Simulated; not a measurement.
Crystal: WS2.

```xyz
3
Lattice="3.0507 0.0000 0.0000 0.0000 3.0507 0.0000 0.0000 0.0000 6.3241" Properties=species:S:1:pos:R:3 pbc="T T T"
W     0.0000    0.0000    0.0000
S     1.5253    1.5253    1.7981
S     1.5253    1.5253    4.5260
```

The cell was built by a generator and needn't be a form met in nature.

Base run:

* Program: an electronic-structure code
* Functional: PBE
* Potentials or basis: all-electron LAPW, scalar-relativistic
* Cutoff: 216 eV
* Density cutoff: 862 eV
* Basis error allowed: 0.001 eV/atom
* k mesh: 9 × 9 × 4
* Occupations: fermi-dirac, width 0.05 eV
* Spin: no spin polarisation

Its results: pressure -18.4 GPa; largest force 4.313 eV/Å.

**Question.** The run is repeated on the same cell with these changes: functional from PBE to r2SCAN; basis error allowed from 0.001 eV/atom to 0.002 eV/atom. What comes out?

**Answer.** Pressure -20.1 GPa; largest force 4.632 eV/Å.

Caveats: so large a pressure means that the cell lies far from this level's equilibrium, or that cutoff or potentials fall short; forces of over 1 eV/Å show positions far from the minimum, so gaps and moduli don't describe the material at rest.

Not every run made on this cell is shown here.

Wall times with 3 atoms in the input: PBE single point, 10 s on 2 threads of Arm Neoverse V2; r2SCAN band structure, 17 s on 2 threads of Arm Neoverse V1. Each time covers all that its run computed. The hosts were shared with other jobs. The program was a development build.
